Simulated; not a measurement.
# Equation of state of carbon, fcc

Computed with DFT, revPBE, plane waves (420 eV) with PAW, scalar-relativistic. The PAW files were generated under PBE, with cores re-solved for the functional.

The cell is scaled uniformly from the relaxed one, with fractional coordinates and shape fixed. Energies are extrapolated to zero smearing, pressures are those at the given smearing. Magnetic state: spin not included.

```json
{"V (Å³/atom)": "6.548", "E − E₀ (meV/atom)": "58.8", "P (GPa)": "23.39"}
{"V (Å³/atom)": "6.846", "E − E₀ (meV/atom)": "24.1", "P (GPa)": "14.09"}
{"V (Å³/atom)": "7.143", "E − E₀ (meV/atom)": "5.4", "P (GPa)": "6.32"}
{"V (Å³/atom)": "7.441", "E − E₀ (meV/atom)": "-0.1", "P (GPa)": "-0.13"}
{"V (Å³/atom)": "7.739", "E − E₀ (meV/atom)": "5.5", "P (GPa)": "-5.44"}
{"V (Å³/atom)": "8.036", "E − E₀ (meV/atom)": "20.0", "P (GPa)": "-9.74"}
{"V (Å³/atom)": "8.334", "E − E₀ (meV/atom)": "41.7", "P (GPa)": "-13.21"}
```

(1) Fit a third-order Birch-Murnaghan equation.

Results:

(1) V₀ = 7.43 Å³/atom, B₀ = 147 GPa, B₀′ = 3.9.

Time and hardware: 7 timed runs behind this (revPBE equation of state) took 0.47 to 0.65 s of wall time each (median 0.54 s), on 2 threads of Arm Neoverse V2. The hosts were shared, and the program was a development build.
